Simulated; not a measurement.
Method: DFT PBE, scalar-relativistic, plane waves, PAW. Cutoff 420 eV, Γ-centred meshes of about 0.25 Å⁻¹ or finer for metals and 0.3 Å⁻¹ for insulators (2π included), Gaussian smearing. No spin polarisation.

Temperature and zero-point effects are left out.

Two forms of Hf₆F were relaxed alike.

1. Space group P-31m (No. 162), trigonal, a = 5.620 Å, c = 5.180 Å. Hf has 1 F at 2.37 Å and 12 Hf at 3.02–3.35 Å; around F lie 6 Hf at 2.37 Å.

2. Space group P-3m1 (No. 164), trigonal, a = 3.251 Å, c = 15.598 Å. Hf on its first site has 3 F at 2.47 Å, 3 Hf at 3.05 Å, 6 Hf at 3.25 Å and 3 Hf at 3.71 Å; around Hf on its second site lie 12 Hf at 3.05–3.25 Å; Hf on its third site is surrounded by 12 Hf at 3.12–3.25 Å; around F lie 6 Hf at 2.47 Å.

Question: Which form is favoured at zero pressure, and by what margin per atom?

Answer: Cell 1 is lower, by 82 meV/atom. Cell 1 has space group P-31m (No. 162), 20.2 Å³/atom and no gap on its mesh; cell 2 has space group P-3m1 (No. 164), 20.4 Å³/atom and no gap. Both come from trial cells of a structure search.

These runs have no spin–orbit coupling, which can matter for Hf. A magnetic state wasn't ruled out in cells without spin, among them P-31m, P-3m1. With atoms moved at random, cell 1 came back. Cell 2 had no clear such test and can be a saddle point.

Wall time of the runs, where recorded: PBE cell relaxation (2 runs, 7 atoms), 82 s to 2.4 min each on one thread; PBE phonon run, 8.7 min on 3 threads. They ran on Intel Xeon 6975P-C (Granite Rapids). Each time covers all that its run computed. The hosts were shared with other jobs. The program was a development build.
